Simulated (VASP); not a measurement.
# Re (P3_121) in VASP: a series of runs

Runs on Re. Level: r2SCAN. Tasks: single point.

Everything below comes from runs of VASP 6.6.1. Logs are shortened: lines on timing, memory, paths and dates and some standing lists are left out, and cuts for length are marked.

## 1. The crystal as given

Symmetry: P3_121, No. 152, trigonal system. Conventional cell: a = 3.586 Å, b = 3.586 Å, c = 4.069 Å, α = 90.00°, β = 90.00°, γ = 120.00°. Around Re (site symmetry 2) lie 2 Re at 1.95 Å.

The cell was built by a generator and needn't be a form met in nature.

## 2. Single point, r2SCAN

POSCAR

```
Re
1.0
    3.5863920955      0.0000000000      0.0000000000
   -1.7931960478      3.1059066627      0.0000000000
    0.0000000000      0.0000000000      4.0688818864
Re
3
Direct
    0.2254000000      0.0000000000      0.3333333333
    0.0000000000      0.2254000000      0.6666666667
    0.7746000000      0.7746000000      0.0000000000
```

INCAR.step1

```
SYSTEM = Re
ALGO = Normal
EDIFF = 1E-4
ENCUT = 520
GGA = PE
ISMEAR = 0
LASPH = .TRUE.
LCHARG = .FALSE.
LREAL = .FALSE.
LWAVE = .TRUE.
NBANDS = 18
NELM = 100
PREC = Accurate
SIGMA = 0.1
```

INCAR.step2

```
SYSTEM = Re
ALGO = Normal
EDIFF = 1E-6
ENCUT = 520
ISIF = 2
ISMEAR = 0
ISTART = 1
LASPH = .TRUE.
LCHARG = .TRUE.
LELF = .TRUE.
LMIXTAU = .TRUE.
LREAL = .FALSE.
LVHAR = .TRUE.
LWAVE = .FALSE.
METAGGA = R2SCAN
NBANDS = 18
NELM = 100
PREC = Accurate
SIGMA = 0.1
```

KPOINTS

```
k-points
0
G
  6 6 4
  0 0 0
```

Potentials or basis: VASP PAW PBE potentials, release 64 (Re).

Launch:

```console
cat potpaw_PBE.64/Re/POTCAR > POTCAR
cp INCAR.step1 INCAR
mpirun -np 1 vasp_std > vasp.out
cp INCAR.step2 INCAR
mpirun -np 1 vasp_std > vasp.out
```

OUTCAR:

```text
SYSTEM = Re
   EDIFF = 1E-6
   ENCUT = 520
   ISIF = 2
   ISMEAR = 0
   ISTART = 1
   LASPH = .TRUE.
   LREAL = .FALSE.
   METAGGA = R2SCAN
   NELM = 100
   PREC = Accurate

 ion  position               nearest neighbor table
   1  0.225  0.000  0.333-   3 1.95   2 1.95   3 2.82   3 2.82   2 2.82   2 2.82   2 3.05   3 3.05

   2  0.000  0.225  0.667-   3 1.95   1 1.95   3 2.82   3 2.82   1 2.82   1 2.82   1 3.05   3 3.05

   3  0.775  0.775  0.000-   1 1.95   2 1.95   2 2.82   1 2.82   1 2.82   2 2.82   1 3.05   2 3.05

  LATTYP: Found a hexagonal cell.
 ALAT       =     3.5863920955
 C/A-ratio  =     1.1345334749

  Lattice vectors:

 A1 = (   3.5863920955,   0.0000000000,   0.0000000000)
 A2 = (  -1.7931960478,   3.1059066627,   0.0000000000)
 A3 = (   0.0000000000,   0.0000000000,   4.0688818864)

Analysis of symmetry for initial positions (statically):
=====================================================================
 Subroutine PRICEL returns:
 Original cell was already a primitive cell.

 Routine SETGRP: Setting up the symmetry group for a
 hexagonal supercell.

 Subroutine GETGRP returns: Found  6 space group operations
 (whereof  2 operations were pure point group operations)
 out of a pool of 24 trial point group operations.

The static configuration has the point symmetry C_2 .
 The point group associated with its full space group is D_3 .

Analysis of symmetry for dynamics (positions and initial velocities):
=====================================================================
 Subroutine PRICEL returns:
 Original cell was already a primitive cell.

 Routine SETGRP: Setting up the symmetry group for a
 hexagonal supercell.

 Subroutine GETGRP returns: Found  6 space group operations
 (whereof  2 operations were pure point group operations)
 out of a pool of 24 trial point group operations.

The dynamic configuration has the point symmetry C_2 .
 The point group associated with its full space group is D_3 .

 Subroutine INISYM returns: Found  6 space group operations
 (whereof  2 operations are pure point group operations),
 and found     1 'primitive' translations

----------------------------------------------------------------------------------------

                                     Primitive cell

  volume of cell :      45.3233

  direct lattice vectors                    reciprocal lattice vectors
     3.586392095  0.000000000  0.000000000     0.278831754  0.160983588  0.000000000
    -1.793196048  3.105906663  0.000000000     0.000000000  0.321967177  0.000000000
     0.000000000  0.000000000  4.068881886     0.000000000  0.000000000  0.245767763

  length of vectors
     3.586392095  3.586392096  4.068881886     0.321967177  0.321967177  0.245767763

  position of ions in fractional coordinates (direct lattice)
     0.225400000  0.000000000  0.333333333
     0.000000000  0.225400000  0.666666667
     0.774600000  0.774600000  0.000000000

  ion indices of the primitive-cell ions
   primitive index   ion index
                 1           1
                 2           2
                 3           3

----------------------------------------------------------------------------------------

 KPOINTS: k-points

Automatic generation of k-mesh.
 Grid dimensions read from file:
 generate k-points for:    6    6    4

 Generating k-lattice:

  Cartesian coordinates                     Fractional coordinates (reciprocal lattice)
     0.046471959  0.026830598  0.000000000     0.166666667  0.000000000  0.000000000
     0.000000000  0.053661196  0.000000000     0.000000000  0.166666667  0.000000000
     0.000000000  0.000000000  0.061441941     0.000000000  0.000000000  0.250000000

  Length of vectors
     0.053661196  0.053661196  0.061441941

  Shift w.r.t. Gamma in fractional coordinates (k-lattice)
     0.000000000  0.000000000  0.000000000

 Subroutine IBZKPT returns following result:
 ===========================================

 Found     24 irreducible k-points:

 Following reciprocal coordinates:
            Coordinates               Weight
  0.000000  0.000000  0.000000      1.000000
  0.166667  0.000000  0.000000      6.000000
  0.333333  0.000000  0.000000      6.000000
  0.500000  0.000000  0.000000      3.000000
  0.166667  0.166667  0.000000      6.000000
  0.333333  0.166667  0.000000     12.000000
[... 16 lines left out ...]
  0.333333  0.166667  0.500000     12.000000
  0.333333  0.333333  0.500000      2.000000
   k-points           NKPTS =     24   k-points in BZ     NKDIM =     24   number of bands    NBANDS=     18
   number of dos      NEDOS =    301   number of ions     NIONS =      3
   total plane-waves  NPLWV =  23520
   dimension x,y,z NGX =    28 NGY =   28 NGZ =   30
   dimension x,y,z NGXF=    56 NGYF=   56 NGZF=   60
   ions per type =               3
   NGX,Y,Z   is equivalent  to a cutoff of  12.98, 12.98, 12.26 a.u.
   NGXF,Y,Z  is equivalent  to a cutoff of  25.96, 25.96, 24.51 a.u.
 SYSTEM =  Re
   PREC   = accura    normal or accurate (medium, high low for compatibility)
   ISTART =      1    job   : 0-new  1-cont  2-samecut
   ICHARG =      0    charge: 1-file 2-atom 10-const
   ISPIN  =      1    spin polarized calculation?
   LNONCOLLINEAR =      F non collinear calculations
   LSORBIT =      F    spin-orbit coupling
   LASPH  =      T    aspherical Exc in radial PAW
   ENCUT  =  520.0 eV  38.22 Ry    6.18 a.u.   6.67  6.67  7.57*2*pi/ulx,y,z
   NELM   =    100;   NELMIN=  2; NELMDL=  0     # of ELM steps
   EDIFF  = 0.1E-05   stopping-criterion for ELM
   LREAL  =      F    real-space projection
   EDIFFG = 0.1E-04   stopping-criterion for IOM
   NSW    =      0    number of steps for IOM
   IBRION =     -1    ionic relax: 0-MD 1-quasi-New 2-CG
   NFREE  =      0    steps in history (QN), initial steepest desc. (CG)
   ISIF   =      2    stress and relaxation
   ISYM   =      2    0-nonsym 1-usesym 2-fastsym
   POTIM  = 0.5000    time-step for ionic-motion
   TEBEG  =    0.0;   TEEND  =   0.0 temperature during run
   PSTRESS=    0.0 pullay stress
   NELECT =      21.0000    total number of electrons
   NUPDOWN=      -1.0000    fix difference up-down
   EMIN   =  10.00;   EMAX   =-10.00  energy-range for DOS
   EFERMI =   0.00;   METHOD = LEGACY
   ISMEAR =     0;   SIGMA  =   0.10  broadening in eV -4-tet -1-fermi 0-gaus
   EFERMI_NEDOS =   21; number of points for ismear=-14 and -15
   IALGO  =     38    algorithm
   IMIX   =      4    mixing-type and parameters
     AMIX     =   0.40;   BMIX     =  1.00
     AMIX_MAG =   1.60;   BMIX_MAG =  1.00
  volume/ion in A,a.u.               =      15.11       101.95
  Fermi-wavevector in a.u.,A,eV,Ry     =   1.266798  2.393902 21.834333  1.604778
  Thomas-Fermi vector in A             =   2.399980
   LORBIT       =      0    0 simple, 1 ext, 2 COOP (PROOUT), +10 PAW based schemes
   METAGGA = R2SCAN    functional components
   LHFCALC =     F    Hartree Fock is set to
   AEXX    =    0.0000 exact exchange contribution
   IVDW    =     0    specifies the selected vdW correction
   LEPSILON=     F    determine dielectric tensor
   LRPA    =     F    only Hartree local field effects (RPA)
 non-spin polarized calculation
 Gauss-broadening in eV      SIGMA  =   0.10
  energy-cutoff  :      520.00
  volume of cell :       45.32
 maximum number of plane-waves:      1239
 NGX is ok and might be reduce to    28

 number of electron      21.0000001 magnetization

 Free energy of the ion-electron system (eV)
  ---------------------------------------------------
  ext. energy  EPLUGINS =         0.00000000
  ---------------------------------------------------
  free energy    TOTEN  =      -144.61418850 eV

  energy without entropy =     -144.60038476  energy(sigma->0) =     -144.60728663

 E-fermi :   8.0236     XC(G=0): -14.2783

 val. band max:        7.9053762075   @ k =   0.3333   0.3333   0.2500
 cond. band min:       8.0336937564   @ k =   0.3333   0.0000   0.2500
 fundamental gap:      0.1283175489
 Fermi energy:         8.0236324757

 k-point     1 :       0.0000    0.0000    0.0000
  band No.  band energies     occupation
      1      -1.9945      2.00000
      2       0.1657      2.00000
      3       0.1657      2.00000
      4       1.2361      2.00000
      5       1.6080      2.00000
      6       1.6080      2.00000
[... 10 lines left out ...]
     17      15.4874      0.00000
     18      15.4874      0.00000

 k-point     2 :       0.1667    0.0000    0.0000
  band No.  band energies     occupation
      1      -1.3420      2.00000
      2       0.1022      2.00000
      3       0.3866      2.00000
      4       1.3135      2.00000
      5       1.7780      2.00000
      6       1.9349      2.00000
[... 10 lines left out ...]
     17      16.1122      0.00000
     18      17.0433      0.00000

 k-point     3 :       0.3333    0.0000    0.0000
  band No.  band energies     occupation
      1      -0.3363      2.00000
      2       0.1390      2.00000
      3       1.1417      2.00000
      4       1.9111      2.00000
      5       2.2275      2.00000
      6       2.9263      2.00000
[... 10 lines left out ...]
     17      14.7038      0.00000
     18      16.4568      0.00000

 k-point     4 :       0.5000    0.0000    0.0000
  band No.  band energies     occupation
      1      -0.5750      2.00000
      2       0.8837      2.00000
      3       1.7270      2.00000
      4       2.4220      2.00000
      5       2.6637      2.00000
      6       4.0663      2.00000
[... 375 lines left out ...]
      4       1.3112      2.00000
      5       2.5934      2.00000
      6       3.4358      2.00000
[... 10 lines left out ...]
     17      14.3051      0.00000
     18      17.8548      0.00000

 k-point    23 :       0.3333    0.1667    0.5000
  band No.  band energies     occupation
      1       0.6402      2.00000
      2       0.8812      2.00000
      3       1.5220      2.00000
      4       2.0271      2.00000
      5       2.9996      2.00000
      6       3.2568      2.00000
[... 10 lines left out ...]
     17      14.0696      0.00000
     18      15.5381      0.00000

 k-point    24 :       0.3333    0.3333    0.5000
  band No.  band energies     occupation
      1       0.7915      2.00000
      2       1.3043      2.00000
      3       1.8670      2.00000
      4       1.8670      2.00000
      5       3.4991      2.00000
      6       3.4991      2.00000
[... 10 lines left out ...]
     17      14.0467      0.00000
     18      14.0467      0.00000

------------------------ aborting loop because EDIFF is reached ----------------------------------------

  FORCE on cell =-STRESS in cart. coord.  units (eV):
  Direction    XX          YY          ZZ          XY          YZ          ZX
  --------------------------------------------------------------------------------------
  -------------------------------------------------------------------------------------
  Total       25.6435589     25.6435589     42.0341499     -0.0000000      0.0000000      0.0000000
  in kB      906.4996234    906.4996235   1485.9068970     -0.0000000      0.0000000      0.0000000
  external PRESSURE =    1099.6353813 kB  Pullay stress =       0.0000000 kB

 VOLUME and BASIS-vectors are now :
 -----------------------------------------------------------------------------
  energy-cutoff  :      520.00
  volume of cell :       45.32
      direct lattice vectors                 reciprocal lattice vectors
     3.586392095  0.000000000  0.000000000     0.278831754  0.160983588  0.000000000
    -1.793196048  3.105906663  0.000000000     0.000000000  0.321967177  0.000000000
     0.000000000  0.000000000  4.068881886     0.000000000  0.000000000  0.245767763

 POSITION                                       TOTAL-FORCE (eV/Angst)
 -----------------------------------------------------------------------------------
      0.80837      0.00000      1.35629        18.590555     -0.000000      0.000000
     -0.40419      0.70007      2.71259        -9.295278     16.099893     -0.000000
      1.38901      2.40584      0.00000        -9.295278    -16.099893     -0.000000
 -----------------------------------------------------------------------------------
    total drift:                                0.000000      0.000000      0.000000

  FREE ENERGIE OF THE ION-ELECTRON SYSTEM (eV)
  ---------------------------------------------------
  free  energy   TOTEN  =      -144.6141884989 eV

  energy  without entropy=     -144.6003847575  energy(sigma->0) =     -144.60728663
```

It took 43 s on 1 thread of Intel Xeon 6975P-C (Granite Rapids), shared host; peak memory 0.17 GiB.

Results:

```yaml
Free_energy: -144.6142 eV
Pressure: 110.0 GPa
Largest_force: 18.591 eV/Å
Band_gap_on_the_k_mesh: none (metal or under the smearing width)
```

Forces on the atoms (eV/Å):
```
Re   18.591   0.000   0.000
Re   -9.295  16.100   0.000
Re   -9.295 -16.100   0.000
```

Caveat: the k mesh is coarse (spacing up to 0.39 Å⁻¹), so the values aren't converged; the pressure on the cell as given is tens of GPa; the PAW data sets were made with another functional, which shifts forces and pressure a little. The run has no spin-orbit coupling, so splittings on Re are missing.

## 3. Single point, r2SCAN

This run uses another cell than the first one: it holds 4 atoms, not 3.

POSCAR

```
Re
1.0
    1.5452606492     -4.9018842347      0.0000000000
    1.5452606492      4.9018842347      0.0000000000
    0.0000000000      0.0000000000      4.0895719901
Re
4
Direct
    0.0980000000      0.9020000000      0.9100000000
    0.5980000000      0.4020000000      0.5900000000
    0.9020000000      0.0980000000      0.0900000000
    0.4020000000      0.5980000000      0.4100000000
```

INCAR.step1

```
SYSTEM = Re
PREC = Accurate
ENCUT = 520
ISMEAR = 0
SIGMA = 0.1
LREAL = .False.
LASPH = .True.
NELM = 100
NBANDS = 22
GGA = PE
ALGO = Normal
EDIFF = 1E-4
LWAVE = .True.
LCHARG = .False.
```

INCAR.step2

```
SYSTEM = Re
PREC = Accurate
ENCUT = 520
EDIFF = 1E-7
ISMEAR = 0
SIGMA = 0.1
LREAL = .False.
LASPH = .True.
NELM = 100
ALGO = Normal
ISIF = 2
LWAVE = .False.
LCHARG = .False.
METAGGA = R2SCAN
LMIXTAU = .True.
NBANDS = 22
ISTART = 1
```

KPOINTS

```
regular mesh
0
Gamma
  6 6 4
  0 0 0
```

Potentials or basis: VASP PAW PBE potentials, release 64 (Re).

Launch:

```console
cat potpaw_PBE.64/Re/POTCAR > POTCAR
cp INCAR.step1 INCAR
mpirun -np 1 vasp_std > vasp.out
cp INCAR.step2 INCAR
mpirun -np 1 vasp_std > vasp.out
```

It took 5.5 min on 1 thread of AMD EPYC 7R13 (Zen 3), shared host; peak memory 0.2 GiB.

It converged, with:

```
Free energy            : -192.5864 eV
Pressure               : 140.4 GPa
Largest force          : 18.456 eV/Å
Band gap on the k mesh : none (metal or under the smearing width)
```

Forces on the atoms (eV/Å):
```
Re    0.000 -13.487  12.598
Re    0.000 -13.487 -12.598
Re    0.000  13.487 -12.598
Re    0.000  13.487  12.598
```

Stress tensor (GPa, compression positive):
```
161.60   0.00   0.00
  0.00 117.47   0.00
  0.00   0.00 142.21
```

Levels at points of the mesh, in eV from the Fermi level:
| k point | band 11 | band 12 | band 13 | band 14 | band 15 | band 16 | band 17 | band 18 |
| --- | --- | --- | --- | --- | --- | --- | --- | --- |
| (0.00, 0.00, 0.00) | -1.53 | -0.88 | 0.18 | 0.26 | 0.42 | 0.65 | 0.99 | 4.55 |
| (0.50, 0.00, 0.00) | -1.94 | -1.94 | -0.82 | -0.82 | 0.13 | 0.13 | 3.60 | 3.60 |
| (0.50, 0.50, 0.00) | -1.54 | -1.25 | -0.99 | -0.74 | -0.04 | 3.05 | 3.98 | 4.19 |
| (0.00, 0.00, 0.50) | -4.20 | -4.20 | -2.06 | -2.06 | 2.30 | 2.30 | 3.11 | 3.11 |
| (0.50, 0.00, 0.50) | -2.00 | -2.00 | -0.40 | -0.40 | 0.27 | 0.27 | 2.57 | 2.57 |
| (0.50, 0.50, 0.50) | -4.17 | -4.17 | -1.73 | -1.73 | 2.12 | 2.12 | 3.76 | 3.76 |

Caveat: the k mesh is coarse (spacing up to 0.38 Å⁻¹), so the values aren't converged; the pressure on the cell as given is tens of GPa; the PAW data sets were made with another functional, which shifts forces and pressure a little. Spin-orbit coupling is left out, which matters for the levels of Re.

## 4. Single point, r2SCAN

This run uses another cell than the first one: it holds 4 atoms, not 3.

POSCAR

```
Re
1.0
    1.4738134971     -4.8327801848      0.0000000000
    1.4738134971      4.8327801848      0.0000000000
    0.0000000000      0.0000000000      4.4290755125
Re
4
Direct
    0.1400878729      0.8599121271      1.0000013557
    0.6400878729      0.3599121271      0.4999986443
    0.8599121271      0.1400878729     -0.0000013557
    0.3599121271      0.6400878729      0.5000013557
```

INCAR.step1

```
ALGO = Normal
EDIFF = 1E-4
ENCUT = 520
GGA = PE
ISMEAR = 0
LASPH = T
LCHARG = F
LREAL = F
LWAVE = T
NBANDS = 22
NELM = 100
PREC = Accurate
SIGMA = 0.1
```

INCAR.step2

```
ALGO = Normal
EDIFF = 1E-6
ENCUT = 520
ISIF = 2
ISMEAR = 0
ISTART = 1
LASPH = T
LCHARG = F
LMIXTAU = T
LREAL = F
LWAVE = F
METAGGA = R2SCAN
NBANDS = 22
NELM = 100
PREC = Accurate
SIGMA = 0.1
```

KPOINTS

```
k-points
0
Gamma
  6 6 4
```

Launch:

```console
cat potpaw_PBE.64/Re/POTCAR > POTCAR
cp INCAR.step1 INCAR
mpirun -np 1 vasp_std > vasp.out
cp INCAR.step2 INCAR
mpirun -np 1 vasp_std > vasp.out
```

Wall time 4.6 min (1 thread of AMD EPYC 7R13 (Zen 3), shared host); peak memory 0.23 GiB.

The run converged. Its results:

* Free energy: -207.0295 eV
* Pressure: -0.1 GPa
* Largest force: 0.021 eV/Å
* Band gap on the k mesh: none (metal or under the smearing width)

Forces on the atoms (eV/Å):
```
Re   0.000  0.021  0.000
Re   0.000  0.021  0.000
Re   0.000 -0.021  0.000
Re   0.000 -0.021  0.000
```

Stress tensor (GPa, compression positive):
```
-0.01  0.00  0.00
 0.00 -0.43  0.00
 0.00  0.00  0.00
```

Levels at points of the mesh, in eV from the Fermi level:
| k point | band 12 | band 13 | band 14 | band 15 | band 16 | band 17 |
| --- | --- | --- | --- | --- | --- | --- |
| (0.00, 0.00, 0.00) | -0.62 | -0.14 | 0.24 | 0.26 | 0.41 | 0.44 |
| (0.50, 0.00, 0.00) | -1.92 | -1.53 | -1.53 | 0.15 | 0.15 | 1.37 |
| (0.50, 0.50, 0.00) | -1.57 | -1.49 | 0.14 | 0.32 | 1.13 | 1.15 |
| (0.00, 0.00, 0.50) | -2.04 | -1.48 | -1.48 | -0.55 | -0.55 | -0.26 |
| (0.50, 0.00, 0.50) | -0.99 | 0.37 | 0.37 | 1.68 | 1.68 | 2.92 |
| (0.50, 0.50, 0.50) | -1.83 | -1.31 | -1.31 | -1.19 | -1.19 | 0.27 |

Caveat: the k mesh is coarse (spacing up to 0.37 Å⁻¹), so the values aren't converged; the PAW data sets were made with another functional, which shifts forces and pressure a little. The run has no spin-orbit coupling, so splittings on Re are missing.

## 5. Overview

| cell | gap on the mesh (eV) | pressure (GPa) | largest force (eV/Å) |
| --- | --- | --- | --- |
| P3_121, 15.11 Å³/atom | none | 110.0 | 18.59 |
| Cmce, 15.49 Å³/atom | none | 140.4 | 18.46 |
| Fmmm, 15.77 Å³/atom | none | -0.1 | 0.02 |

Alike in all rows: task single point; level r2SCAN; potentials or basis VASP PAW PBE potentials, release 64 (Re); no spin polarisation; k mesh 6 × 6 × 4; cutoff (eV) 520; smearing gaussian 0.1 eV; the mesh is coarse, so values aren't converged.

Caveats: all runs use coarse meshes; the PAW data sets were made with another functional, which shifts forces and pressure a little; the pressure on the cell as given is tens of GPa (some runs).

Absolute energies hang on the potentials; compare differences alone.
